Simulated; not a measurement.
Method: DFT PBE, scalar-relativistic, plane waves, PAW. All cells share a 420 eV cutoff and Γ-centred k meshes spaced at most about 0.3 Å⁻¹ (about 0.25 or finer for metals, 2π included). No spin polarisation.

Each guess is relaxed in cell and atoms at zero pressure, on a coarse mesh first where it starts far from rest and then on a converged one. The steps can't lower the symmetry of the start, but it can rise. Energies are static (0 K, no zero-point motion).

Two unrelaxed guesses for ZnGe₂N₂:

A.

```cif
data_structure
_symmetry_space_group_name_H-M 'I4/mmm'
_symmetry_Int_Tables_number 139
_cell_length_a 3.4350
_cell_length_b 3.4350
_cell_length_c 11.4207
_cell_angle_alpha 90.000
_cell_angle_beta 90.000
_cell_angle_gamma 90.000
_cell_volume 134.76
loop_
_atom_site_label
_atom_site_type_symbol
_atom_site_symmetry_multiplicity
_atom_site_Wyckoff_symbol
_atom_site_fract_x
_atom_site_fract_y
_atom_site_fract_z
_atom_site_occupancy
Zn1 Zn 2 b 0.50000 0.50000 0.00000 1
Ge1 Ge 4 e 0.00000 0.00000 0.15000 1
N1 N 4 d 0.00000 0.50000 0.25000 1
```

B.

```cif
data_structure
_symmetry_space_group_name_H-M 'P-3m1'
_symmetry_Int_Tables_number 164
_cell_length_a 3.9979
_cell_length_b 3.9979
_cell_length_c 6.5396
_cell_angle_alpha 90.000
_cell_angle_beta 90.000
_cell_angle_gamma 120.000
_cell_volume 90.52
loop_
_atom_site_label
_atom_site_type_symbol
_atom_site_symmetry_multiplicity
_atom_site_Wyckoff_symbol
_atom_site_fract_x
_atom_site_fract_y
_atom_site_fract_z
_atom_site_occupancy
Zn1 Zn 1 a 0.00000 0.00000 0.00000 1
Ge1 Ge 2 d 0.33333 0.66667 0.24366 1
N1 N 2 d 0.33333 0.66667 0.63470 1
```

Problem. Which guess leads to the lower structure, and by how much?

Solution. B ends lower, by 0.30 eV/atom. A: I4/mmm at 13.5 Å³/atom → I4/mmm at 12.9 Å³/atom; B: P-3m1 at 18.1 Å³/atom → P-3m1 at 15.5 Å³/atom. The shortest distance is 2.08 Å (Ge–N) in the end of A and 1.89 Å (Ge–N) in the end of B. End of A. Conventional cell: a = 3.864 Å, c = 8.613 Å. Zn is surrounded by 8 N at 2.89 Å and 10 Ge at 2.91–3.07 Å; around Ge lie 4 N at 2.08 Å, 1 Ge at 2.79 Å and 5 Zn at 2.91–3.07 Å; around N lie 4 Ge at 2.08 Å, 4 N at 2.73 Å and 4 Zn at 2.89 Å. End of B. Conventional cell: a = 3.037 Å, c = 9.688 Å. Around Zn lie 6 Ge at 2.95 Å and 6 Zn at 3.04 Å; Ge has 3 N at 1.89 Å and 3 Zn at 2.95 Å; N has 3 Ge at 1.89 Å.

Ends held by symmetry can be saddle points. Neither end is the lowest form computed: that has space group Cmc2_1 (No. 36) and lies 129 meV/atom below the better end. Even the lowest of the cells shown lies +0.33 eV/atom against the elements. No dispersion correction is applied, so the spacing and binding between layers, chains or molecules are poorly described (P-3m1), and this can change margins and order among such cells. Some types were kept out of the candidates beforehand, so the set may lack a known form.
